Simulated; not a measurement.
Theory: DFT PBE, scalar-relativistic, plane waves, PAW, and for the lanthanide a 4f-in-core norm-conserving potential. The cells use cutoffs of 630 to 770 eV and Γ-centred k meshes spaced at most about 0.3 Å⁻¹ (about 0.25 or finer for metals, 2π included). No spin polarisation in the final relaxations.

Each of these unrelaxed guesses is relaxed in cell and atoms within its symmetry. A guess keeps its type if space group and coordination stay and the shape of the cell changes little (axis ratios within about 15 %, angles within 6°); the volume may change.

1. Er3O

```
Er O
1.0
     6.39179    0.00000    0.00000
    -3.19590    5.53546    0.00000
     0.00000    0.00000    6.22294
Er O
6 2
Direct
  0.26000 0.00000 0.25000
  0.26000 0.26000 0.75000
  0.00000 0.26000 0.25000
  0.74000 0.00000 0.75000
  0.74000 0.74000 0.25000
  0.00000 0.74000 0.75000
  0.00000 0.00000 0.00000
  0.00000 0.00000 0.50000
```

2. Tb2Y2H

```
Tb Y H
1.0
    -2.23938    2.23938    5.40190
     2.23938   -2.23938    5.40190
     2.23938    2.23938   -5.40190
Tb Y H
2 2 1
Cartesian
  0.0000 0.0000 3.9974
  0.0000 0.0000 6.8064
  0.0000 2.2394 2.7009
  2.2394 0.0000 2.7009
  0.0000 0.0000 0.0000
```

3. Na4TmSb

```
Na Tm Sb
1.0
     6.31704    0.00000    0.00000
     0.00000    6.31704    0.00000
     0.00000    0.00000    3.75396
Na Tm Sb
4 1 1
Direct
  0.27195 0.27195 0.50000
  0.72805 0.72805 0.50000
  0.27195 0.72805 0.50000
  0.72805 0.27195 0.50000
  0.00000 0.00000 0.50000
  0.50000 0.50000 0.50000
```

4. Dy3Br

```
Dy Br
1.0
     4.77331    0.00000    0.00000
     0.00000    4.77331    0.00000
     0.00000    0.00000    4.63329
Dy Br
3 1
Direct
  0.50000 0.50000 0.00000
  0.50000 0.00000 0.50000
  0.00000 0.50000 0.50000
  0.00000 0.00000 0.00000
```

5. TbSnC

```
Tb Sn C
1.0
     4.39576    0.00000    0.00000
     0.00000    4.39576    0.00000
     0.00000    0.00000    6.24752
Tb Sn C
2 2 2
Cartesian
  2.1979 0.0000 4.4450
  0.0000 2.1979 1.8026
  2.1979 2.1979 0.0000
  0.0000 0.0000 0.0000
  0.0000 0.0000 3.1238
  2.1979 2.1979 3.1238
```

6. KTmTe2

```
K Tm Te
1.0
     4.13819    0.00000    0.00000
    -2.06910    3.58378    0.00000
     0.00000    0.00000    7.79795
K Tm Te
1 1 2
Direct
  0.00000 0.00000 0.50000
  0.00000 0.00000 0.00000
  0.66667 0.33333 0.79796
  0.33333 0.66667 0.20204
```

Task: Which guesses survive the relaxation?

Result: Guesses 1, 4 and 6 keep their type.

| guess | kept | start group | end group | V start (Å³/atom) | V end | b/a and c/a, end over start | nearest neighbours start | nearest neighbours end |
| --- | --- | --- | --- | --- | --- | --- | --- | --- |
| 1 | yes | P6_3/mcm | P6_3/mcm | 27.5 | 22.7 | 1.00, 0.94 | Er 2, O 6 | Er 2, O 6 |
| 2 | no | I4/mmm | I4/mmm | 21.7 | 30.7 | 1.00, 1.84 | H 16, Tb 5, Y 4 | H 8, Tb 9, Y 4 |
| 3 | no | P4/mmm | P4/mmm | 25.0 | 45.7 | 1.00, 0.60 | Na 1, Sb 4, Tm 4 | Na 4, Sb 6, Tm 6 |
| 4 | yes | P4/mmm | P4/mmm | 26.4 | 28.9 | 1.00, 1.00 | Br 12, Dy 12 | Br 12, Dy 12 |
| 5 | no | P4/nmm | P4/mmm | 20.1 | 19.7 | - | C 4, Sn 10, Tb 8 | C 6, Sn 2, Tb 4 |
| 6 | yes | P-3m1 | P-3m1 | 28.9 | 35.7 | 1.00, 1.01 | K 6, Te 3, Tm 6 | K 6, Te 3, Tm 6 |

Neighbours count within 15 % of an atom's shortest distance; end groups are read at 0.02 Å (0.05 Å in metals).

Spin–orbit coupling, which can matter for Sb and Te, is left out. In TbSnC P4/mmm an odd number of valence electrons (the lanthanide is held trivalent, its 4f shell in the core) allows no gap without spin; another valence of the lanthanide, a larger cell or a magnetic state could open one. Cells relaxed within their symmetry can be saddle points.

The lanthanide is trivalent by construction, without f bands, f moments or other valences.

Time and hardware: 6 of the runs behind this (PBE cell relaxation; inputs of 3 to 8 atoms) needed 1.7 to 9.2 min of wall time each (median 3.8 min), on one thread of Arm Neoverse N1 or Arm Neoverse V1. Launch command: `dft run input.yaml --threads 1 --pin off --max-ram 2560MiB --backend cpu --events-out ev --progress --plain --runs-dir out`. The hosts were shared, and the program was a development build.
